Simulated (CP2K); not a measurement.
# PBE/SZV on AlGaAs2: a test of settings

Aim: start from a run with usual settings and see what each changed setting does to the results.

Program: CP2K 2026.2. Level of theory: PBE/SZV, atoms fixed, no spin polarisation. These are calculated values, not measurements.

## Step 1: The starting structure

It takes space group P-4m2 (No. 115, tetragonal). Conventional cell: a = 4.016 Å, b = 4.016 Å, c = 5.662 Å, α = 90.00°, β = 90.00°, γ = 90.00°. Al (site symmetry -4m2) has 4 As at 2.45 Å as nearest neighbours. As (site symmetry 2mm) is surrounded by 2 Al at 2.45 Å and 2 Ga at 2.46 Å. Around Ga (site symmetry -4m2) lie 4 As at 2.46 Å.

As a file:

```cif
data_structure
_symmetry_space_group_name_H-M 'P-4m2'
_symmetry_Int_Tables_number 115
_cell_length_a 4.0155
_cell_length_b 4.0155
_cell_length_c 5.6623
_cell_angle_alpha 90.000
_cell_angle_beta 90.000
_cell_angle_gamma 90.000
_cell_volume 91.30
loop_
_atom_site_label
_atom_site_type_symbol
_atom_site_symmetry_multiplicity
_atom_site_Wyckoff_symbol
_atom_site_fract_x
_atom_site_fract_y
_atom_site_fract_z
_atom_site_occupancy
Al1 Al 1 a 0.00000 0.00000 0.00000 1
As1 As 2 g 0.00000 0.50000 0.24927 1
Ga1 Ga 1 c 0.50000 0.50000 0.50000 1
```

The structure type (ordered alloy on zincblende lattice) is imposed and need not be the compound's stable one.

## Step 2: The reference run

A small atomic basis brings errors of its own in gap and pressure, and the grid adds noise to the pressure.

Contents of run.inp:

```
&GLOBAL
 PROJECT run
 RUN_TYPE ENERGY_FORCE
 PRINT_LEVEL LOW
&END GLOBAL
&FORCE_EVAL
 METHOD QS
 STRESS_TENSOR ANALYTICAL
 &DFT
  BASIS_SET_FILE_NAME BASIS_MOLOPT
  POTENTIAL_FILE_NAME GTH_POTENTIALS
  &QS
   EXTRAPOLATION USE_GUESS
  &END QS
  &MGRID
   CUTOFF 500
   REL_CUTOFF 50
  &END MGRID
  &XC
   &XC_FUNCTIONAL PBE
   &END XC_FUNCTIONAL
  &END XC
  &KPOINTS
   SCHEME MONKHORST-PACK 5 5 5
   SYMMETRY F
   FULL_GRID F
  &END KPOINTS
  &SCF
   ADDED_MOS 10
   EPS_SCF 1e-6
   MAX_SCF 80
   &DIAGONALIZATION
   &END DIAGONALIZATION
   &MIXING
    METHOD BROYDEN_MIXING
    ALPHA 0.3
   &END MIXING
   &SMEAR
    METHOD FERMI_DIRAC
    ELECTRONIC_TEMPERATURE [K] 232
   &END SMEAR
   &PRINT
    &ITERATION_INFO
    &END ITERATION_INFO
   &END PRINT
  &END SCF
  &PRINT
   &BAND_STRUCTURE
    FILE_NAME bands.bs
    ADDED_MOS 6
    &KPOINT_SET
     UNITS B_VECTOR
     SPECIAL_POINT 0.00000000 0.00000000 0.00000000
     NPOINTS 0
    &END KPOINT_SET
    &KPOINT_SET
     UNITS B_VECTOR
     SPECIAL_POINT 0.00000000 0.50000000 0.00000000
     NPOINTS 0
    &END KPOINT_SET
    &KPOINT_SET
     UNITS B_VECTOR
     SPECIAL_POINT 0.50000000 0.50000000 0.00000000
     NPOINTS 0
    &END KPOINT_SET
    &KPOINT_SET
     UNITS B_VECTOR
     SPECIAL_POINT 0.00000000 0.00000000 0.50000000
     NPOINTS 0
    &END KPOINT_SET
    &KPOINT_SET
     UNITS B_VECTOR
     SPECIAL_POINT 0.00000000 0.50000000 0.50000000
     NPOINTS 0
    &END KPOINT_SET
    &KPOINT_SET
     UNITS B_VECTOR
     SPECIAL_POINT 0.50000000 0.50000000 0.50000000
     NPOINTS 0
    &END KPOINT_SET
   &END BAND_STRUCTURE
  &END PRINT
 &END DFT
 &SUBSYS
  &CELL
   A 4.01551163 0.00000000 0.00000000
   B -0.00000000 4.01551163 0.00000000
   C -0.00000000 0.00000000 5.66230340
  &END CELL
  &COORD
   SCALED
   Al 0.00000000 0.00000000 0.00000000
   As -0.00000000 0.50000000 0.24927136
   Ga 0.50000000 0.50000000 0.50000000
   As 0.50000000 0.00000000 0.75072864
  &END COORD
  &KIND Al
   BASIS_SET SZV-MOLOPT-SR-GTH
   POTENTIAL GTH-PBE
  &END KIND
  &KIND As
   BASIS_SET SZV-MOLOPT-SR-GTH
   POTENTIAL GTH-PBE
  &END KIND
  &KIND Ga
   BASIS_SET SZV-MOLOPT-SR-GTH
   POTENTIAL GTH-PBE
  &END KIND
 &END SUBSYS
 &PRINT
  &STRESS_TENSOR
  &END STRESS_TENSOR
  &FORCES
  &END FORCES
 &END PRINT
&END FORCE_EVAL
```

On the command line:

```
cp2k.psmp -i run.inp
```

The log of the run, cut to the lines that bear on the results:

```text
CP2K| version string:                                       CP2K version 2026.2
[...]
                             - Atoms:                                          4
[...]
                             - Spherical basis functions:                     21
[...]
 Number of electrons:                                                         26
[...]
     1 NoMix/Diag. 0.30E+00    0.5     1.37481230       -89.2285647760 -8.92E+01
[...]
    12 Broy./Diag. 0.30E+00    0.3     0.00000062       -89.2863177832  7.20E-06
  *** SCF run converged in    12 steps ***
[...]
  Overlap energy of the core charge distribution:               0.00000000458507
  Self energy of the core charge distribution:               -130.06031302365821
  Core Hamiltonian energy:                                     36.87945602673011
  Hartree energy:                                              18.14198659866954
  Exchange-correlation energy:                                -14.24744738952941
  Electronic entropic energy:                                  -0.00000000000000
  Fermi energy:                                                 0.18632682921026
  Total energy:                                               -89.28631778320289
  Total energy (extrapolated to T->0):                        -89.28631778320289
[...]
 ENERGY| Total FORCE_EVAL ( QS ) energy [hartree]            -89.286314967775240
 FORCES| Atomic forces [hartree/bohr]
 FORCES|   Atom     x               y               z               |f|
 FORCES|      1  1.25501036E-11  1.52884665E-11  2.27630601E-11   3.01562467E-11
 FORCES|      2  3.56031054E-11 -2.59890240E-11  7.76920254E-04   7.76920254E-04
 FORCES|      3 -1.77168719E-08 -1.81018640E-08 -1.72866758E-08   3.06658473E-08
 FORCES|      4 -3.69330436E-11  1.07056674E-10 -7.76920186E-04   7.76920186E-04
 FORCES| Sum    -1.77056518E-08 -1.80055079E-08 -1.71965414E-08
 FORCES| Total atomic force                                       3.05517504E-08
 STRESS| Analytical stress tensor [bar]
 STRESS|                        x                   y                   z
 STRESS|      x        5.73194134247E+04   3.10384570949E-03   3.69863476613E-03
 STRESS|      y        3.10384570949E-03   5.73194139821E+04   3.83548623854E-03
 STRESS|      z        3.69863476613E-03   3.83548623854E-03   5.74950850280E+04
 STRESS| 1/3 Trace                                             5.73779708116E+04
 STRESS| Determinant                                           1.88900975055E+14
[...]
```

Run time: 5.5 s. Hardware: 2 threads of Arm Neoverse V1, shared host; peak memory 0.3 GiB.

Gap 1.46 eV; pressure 5.7 GPa.

## Step 3: Change: KPOINTS = 3x3x3

Edit run.inp of step 2 so:

```diff
@@ -23,3 +23,3 @@
   &KPOINTS
-   SCHEME MONKHORST-PACK 5 5 5
+   SCHEME MONKHORST-PACK 3 3 3
    SYMMETRY F
```

On the command line:

```
cp2k.psmp -i run.inp
```

The log of the run, cut to the lines that bear on the results:

```text
CP2K| version string:                                       CP2K version 2026.2
[...]
                             - Atoms:                                          4
[...]
                             - Spherical basis functions:                     21
[...]
 Number of electrons:                                                         26
[...]
     1 NoMix/Diag. 0.30E+00    0.2     2.00405813       -89.2285647760 -8.92E+01
[...]
    11 Broy./Diag. 0.30E+00    0.2     0.00000075       -89.2757589014 -1.26E-06
  *** SCF run converged in    11 steps ***
[...]
  Overlap energy of the core charge distribution:               0.00000000458507
  Self energy of the core charge distribution:               -130.06031302365821
  Core Hamiltonian energy:                                     36.89840527478315
  Hartree energy:                                              18.13825933570488
  Exchange-correlation energy:                                -14.25211049280521
  Electronic entropic energy:                                  -0.00000000000000
  Fermi energy:                                                 0.18304602801694
  Total energy:                                               -89.27575890139032
  Total energy (extrapolated to T->0):                        -89.27575890139032
[...]
 ENERGY| Total FORCE_EVAL ( QS ) energy [hartree]            -89.275750816831632
 FORCES| Atomic forces [hartree/bohr]
 FORCES|   Atom     x               y               z               |f|
 FORCES|      1  1.13996075E-11  1.50971694E-11  1.98049733E-11   2.73881825E-11
 FORCES|      2  3.66117365E-11 -2.63605313E-11  2.39664615E-04   2.39664615E-04
 FORCES|      3 -1.77312659E-08 -1.81109161E-08 -1.73002230E-08   3.06871437E-08
 FORCES|      4 -3.73993274E-11  1.05616348E-10 -2.39664547E-04   2.39664547E-04
 FORCES| Sum    -1.77206539E-08 -1.80165631E-08 -1.72132718E-08
 FORCES| Total atomic force                                       3.05763773E-08
[...]
```

Run time: 3.6 s. Hardware: 2 threads of Arm Neoverse V1, shared host; peak memory 0.3 GiB.

Against the reference run the gap moves by -0.01 eV and the energy by +71.9 meV/atom.

## Step 4: Change: ELECTRONIC_TEMPERATURE = 1000

Edit run.inp of step 3 so:

```diff
@@ -23,3 +23,3 @@
   &KPOINTS
-   SCHEME MONKHORST-PACK 3 3 3
+   SCHEME MONKHORST-PACK 5 5 5
    SYMMETRY F
@@ -39,3 +39,3 @@
     METHOD FERMI_DIRAC
-    ELECTRONIC_TEMPERATURE [K] 232
+    ELECTRONIC_TEMPERATURE [K] 1000
    &END SMEAR
```

On the command line:

```
cp2k.psmp -i run.inp
```

The log of the run, cut to the lines that bear on the results:

```text
CP2K| version string:                                       CP2K version 2026.2
[...]
                             - Atoms:                                          4
[...]
                             - Spherical basis functions:                     21
[...]
 Number of electrons:                                                         26
[...]
     1 NoMix/Diag. 0.30E+00    0.3     1.37481194       -89.2285647760 -8.92E+01
[...]
    12 Broy./Diag. 0.30E+00    0.3     0.00000062       -89.2863178211  7.20E-06
  *** SCF run converged in    12 steps ***
[...]
  Overlap energy of the core charge distribution:               0.00000000458507
  Self energy of the core charge distribution:               -130.06031302365821
  Core Hamiltonian energy:                                     36.87945737351185
  Hartree energy:                                              18.14198554995913
  Exchange-correlation energy:                                -14.24744734668725
  Electronic entropic energy:                                  -0.00000037880848
  Fermi energy:                                                 0.18963744601205
  Total energy:                                               -89.28631782110024
  Total energy (extrapolated to T->0):                        -89.28631763169601
[...]
 ENERGY| Total FORCE_EVAL ( QS ) energy [hartree]            -89.286315006894469
 FORCES| Atomic forces [hartree/bohr]
 FORCES|   Atom     x               y               z               |f|
 FORCES|      1  1.25506162E-11  1.52895250E-11  2.27627829E-11   3.01567874E-11
 FORCES|      2  3.56028710E-11 -2.59890257E-11  7.76921296E-04   7.76921296E-04
 FORCES|      3 -1.77168690E-08 -1.81018601E-08 -1.72866692E-08   3.06658396E-08
 FORCES|      4 -3.69335557E-11  1.07054865E-10 -7.76921228E-04   7.76921228E-04
 FORCES| Sum    -1.77056491E-08 -1.80055047E-08 -1.71965376E-08
 FORCES| Total atomic force                                       3.05517449E-08
[...]
```

It took 4.7 s on 2 threads of Arm Neoverse V1, shared host; peak memory 0.3 GiB.

Against the reference run the gap moves by 0.00 eV and the energy by 0.0 meV/atom.

## Step 5: Change: KPOINTS = 4x4x4

Edit run.inp of step 4 so:

```diff
@@ -23,3 +23,3 @@
   &KPOINTS
-   SCHEME MONKHORST-PACK 5 5 5
+   SCHEME MONKHORST-PACK 4 4 4
    SYMMETRY F
@@ -39,3 +39,3 @@
     METHOD FERMI_DIRAC
-    ELECTRONIC_TEMPERATURE [K] 1000
+    ELECTRONIC_TEMPERATURE [K] 232
    &END SMEAR
```

On the command line:

```
cp2k.psmp -i run.inp
```

The log of the run, cut to the lines that bear on the results:

```text
CP2K| version string:                                       CP2K version 2026.2
[...]
                             - Atoms:                                          4
[...]
                             - Spherical basis functions:                     21
[...]
 Number of electrons:                                                         26
[...]
     1 NoMix/Diag. 0.30E+00    0.2     1.36371574       -89.2285647760 -8.92E+01
[...]
    12 Broy./Diag. 0.30E+00    0.3     0.00000066       -89.2898254104  7.13E-06
  *** SCF run converged in    12 steps ***
[...]
  Overlap energy of the core charge distribution:               0.00000000458507
  Self energy of the core charge distribution:               -130.06031302365821
  Core Hamiltonian energy:                                     36.87261036981568
  Hartree energy:                                              18.14334135037831
  Exchange-correlation energy:                                -14.24546411153202
  Electronic entropic energy:                                  -0.00000000000000
  Fermi energy:                                                 0.20776811710380
  Total energy:                                               -89.28982541041117
  Total energy (extrapolated to T->0):                        -89.28982541041117
[...]
 ENERGY| Total FORCE_EVAL ( QS ) energy [hartree]            -89.289821864816417
 FORCES| Atomic forces [hartree/bohr]
 FORCES|   Atom     x               y               z               |f|
 FORCES|      1  1.29824419E-11  1.54626111E-11  2.41936341E-11   3.15113959E-11
 FORCES|      2  3.51526204E-11 -2.59088050E-11  9.10439150E-04   9.10439150E-04
 FORCES|      3 -1.77094962E-08 -1.80968132E-08 -1.72797416E-08   3.06546958E-08
 FORCES|      4 -3.66283830E-11  1.07382620E-10 -9.10439081E-04   9.10439081E-04
 FORCES| Sum    -1.76979896E-08 -1.79998768E-08 -1.71871045E-08
 FORCES| Total atomic force                                       3.05386797E-08
[...]
```

It took 4 s on 2 threads of Arm Neoverse V1, shared host; peak memory 0.3 GiB.

Against the reference run the gap moves by 0.00 eV and the energy by -23.9 meV/atom.

## Step 6: Change: ELECTRONIC_TEMPERATURE = 50

Edit run.inp of step 5 so:

```diff
@@ -23,3 +23,3 @@
   &KPOINTS
-   SCHEME MONKHORST-PACK 4 4 4
+   SCHEME MONKHORST-PACK 5 5 5
    SYMMETRY F
@@ -39,3 +39,3 @@
     METHOD FERMI_DIRAC
-    ELECTRONIC_TEMPERATURE [K] 232
+    ELECTRONIC_TEMPERATURE [K] 50
    &END SMEAR
```

On the command line:

```
cp2k.psmp -i run.inp
```

The log of the run, cut to the lines that bear on the results:

```text
CP2K| version string:                                       CP2K version 2026.2
[...]
                             - Atoms:                                          4
[...]
                             - Spherical basis functions:                     21
[...]
 Number of electrons:                                                         26
[...]
     1 NoMix/Diag. 0.30E+00    0.3     1.37481230       -89.2285647760 -8.92E+01
[...]
    12 Broy./Diag. 0.30E+00    0.3     0.00000062       -89.2863177832  7.20E-06
  *** SCF run converged in    12 steps ***
[...]
  Overlap energy of the core charge distribution:               0.00000000458507
  Self energy of the core charge distribution:               -130.06031302365821
  Core Hamiltonian energy:                                     36.87945602673011
  Hartree energy:                                              18.14198659866956
  Exchange-correlation energy:                                -14.24744738952941
  Electronic entropic energy:                                  -0.00000000000000
  Fermi energy:                                                 0.18632682921026
  Total energy:                                               -89.28631778320288
  Total energy (extrapolated to T->0):                        -89.28631778320288
[...]
 ENERGY| Total FORCE_EVAL ( QS ) energy [hartree]            -89.286314967775269
 FORCES| Atomic forces [hartree/bohr]
 FORCES|   Atom     x               y               z               |f|
 FORCES|      1  1.25499939E-11  1.52885460E-11  2.27625195E-11   3.01558333E-11
 FORCES|      2  3.56030620E-11 -2.59880227E-11  7.76920254E-04   7.76920254E-04
 FORCES|      3 -1.77168718E-08 -1.81018641E-08 -1.72866715E-08   3.06658449E-08
 FORCES|      4 -3.69330223E-11  1.07055927E-10 -7.76920186E-04   7.76920186E-04
 FORCES| Sum    -1.77056518E-08 -1.80055077E-08 -1.71965348E-08
 FORCES| Total atomic force                                       3.05517466E-08
[...]
```

It took 4.6 s on 2 threads of Arm Neoverse V1, shared host; peak memory 0.3 GiB.

Against the reference run the gap moves by 0.00 eV and the energy by 0.0 meV/atom.

## Step 7: Change: ALPHA = 0.05

Edit run.inp of step 6 so:

```diff
@@ -35,3 +35,3 @@
     METHOD BROYDEN_MIXING
-    ALPHA 0.3
+    ALPHA 0.05
    &END MIXING
@@ -39,3 +39,3 @@
     METHOD FERMI_DIRAC
-    ELECTRONIC_TEMPERATURE [K] 50
+    ELECTRONIC_TEMPERATURE [K] 232
    &END SMEAR
```

On the command line:

```
cp2k.psmp -i run.inp
```

The log of the run, cut to the lines that bear on the results:

```text
CP2K| version string:                                       CP2K version 2026.2
[...]
                             - Atoms:                                          4
[...]
                             - Spherical basis functions:                     21
[...]
 Number of electrons:                                                         26
[...]
     1 NoMix/Diag. 0.50E-01    0.3     1.37481230       -89.2285647760 -8.92E+01
[...]
    14 Broy./Diag. 0.50E-01    0.3     0.00000041       -89.2863787798 -2.36E-06
  *** SCF run converged in    14 steps ***
[...]
  Overlap energy of the core charge distribution:               0.00000000458507
  Self energy of the core charge distribution:               -130.06031302365821
  Core Hamiltonian energy:                                     36.87945084704592
  Hartree energy:                                              18.14194959191558
  Exchange-correlation energy:                                -14.24746619964354
  Electronic entropic energy:                                  -0.00000000000000
  Fermi energy:                                                 0.18633137029923
  Total energy:                                               -89.28637877975518
  Total energy (extrapolated to T->0):                        -89.28637877975518
[...]
 ENERGY| Total FORCE_EVAL ( QS ) energy [hartree]            -89.286314967704001
 FORCES| Atomic forces [hartree/bohr]
 FORCES|   Atom     x               y               z               |f|
 FORCES|      1  1.25514280E-11  1.52899234E-11  2.27644261E-11   3.01585676E-11
 FORCES|      2  3.56083359E-11 -2.59910480E-11  7.78676840E-04   7.78676840E-04
 FORCES|      3 -1.77169516E-08 -1.81019437E-08 -1.72867428E-08   3.06659781E-08
 FORCES|      4 -3.69352361E-11  1.07060199E-10 -7.78676773E-04   7.78676773E-04
 FORCES| Sum    -1.77057271E-08 -1.80055846E-08 -1.71966008E-08
 FORCES| Total atomic force                                       3.05518727E-08
[...]
```

Wall time 5.2 s (2 threads of Arm Neoverse V1, shared host); peak memory 0.3 GiB.

Against the reference run the gap moves by 0.00 eV and the energy by 0.0 meV/atom.

## Step 8: Change: ELECTRONIC_TEMPERATURE = 20000

Edit run.inp of step 7 so:

```diff
@@ -35,3 +35,3 @@
     METHOD BROYDEN_MIXING
-    ALPHA 0.05
+    ALPHA 0.3
    &END MIXING
@@ -39,3 +39,3 @@
     METHOD FERMI_DIRAC
-    ELECTRONIC_TEMPERATURE [K] 232
+    ELECTRONIC_TEMPERATURE [K] 20000
    &END SMEAR
```

On the command line:

```
cp2k.psmp -i run.inp
```

The log of the run, cut to the lines that bear on the results:

```text
CP2K| version string:                                       CP2K version 2026.2
[...]
                             - Atoms:                                          4
[...]
                             - Spherical basis functions:                     21
[...]
 Number of electrons:                                                         26
[...]
     1 NoMix/Diag. 0.30E+00    0.3     1.07242208       -89.2285647760 -8.92E+01
[...]
    11 Broy./Diag. 0.30E+00    0.3     0.00000097       -89.4376731101 -3.78E-06
  *** SCF run converged in    11 steps ***
[...]
  Overlap energy of the core charge distribution:               0.00000000458507
  Self energy of the core charge distribution:               -130.06031302365821
  Core Hamiltonian energy:                                     37.24269572769086
  Hartree energy:                                              18.04915824164491
  Exchange-correlation energy:                                -14.24356898234371
  Electronic entropic energy:                                  -0.42564496847909
  Fermi energy:                                                 0.20884541372521
  Total energy:                                               -89.43767311012668
  Total energy (extrapolated to T->0):                        -89.22485062588713
[...]
 ENERGY| Total FORCE_EVAL ( QS ) energy [hartree]            -89.437671587439681
 FORCES| Atomic forces [hartree/bohr]
 FORCES|   Atom     x               y               z               |f|
 FORCES|      1  2.30329374E-11  3.13804403E-11  2.23274044E-11   4.48749510E-11
 FORCES|      2  4.18380690E-11 -3.35286793E-11 -3.06318455E-03   3.06318455E-03
 FORCES|      3 -1.75386723E-08 -1.79461849E-08 -1.71232055E-08   3.03788536E-08
 FORCES|      4 -4.33345923E-11  1.07734491E-10  3.06318461E-03   3.06318461E-03
 FORCES| Sum    -1.75171359E-08 -1.78405986E-08 -1.70391089E-08
 FORCES| Total atomic force                                       3.02567057E-08
[...]
```

Wall time 4.3 s (2 threads of Arm Neoverse V1, shared host); peak memory 0.3 GiB.

Against the reference run the gap moves by +0.09 eV and the energy by -1029.7 meV/atom. At a high electronic temperature the free energy holds a large −TS term.

## Step 9: Results

| change | ends | gap (eV) | energy (meV/atom) | pressure (GPa) | time |
| --- | --- | --- | --- | --- | --- |
| none | converged | 1.46 | 0 | 5.7 | 5.5 s |
| KPOINTS = 3x3x3 | converged | -0.01 | +71.9 | +0.3 | 3.6 s |
| ELECTRONIC_TEMPERATURE = 1000 | converged | 0.00 | 0.0 | 0.0 | 4.7 s |
| KPOINTS = 4x4x4 | converged | 0.00 | -23.9 | -0.1 | 4 s |
| ELECTRONIC_TEMPERATURE = 50 | converged | 0.00 | 0.0 | 0.0 | 4.6 s |
| ALPHA = 0.05 | converged | 0.00 | 0.0 | 0.0 | 5.2 s |
| ELECTRONIC_TEMPERATURE = 20000 | converged | +0.09 | -1029.7 | +13.5 | 4.3 s |

The first row holds values, the others changes from it. Keys are the program's: temperature in eV (tblite) or K (CP2K), cutoffs in Ry, CUTOFP in Å. Among the numerical settings, ELECTRONIC_TEMPERATURE = 20000 moves the energy most (-1029.7 meV/atom). The changed runs test settings; they are no properties of the crystal.
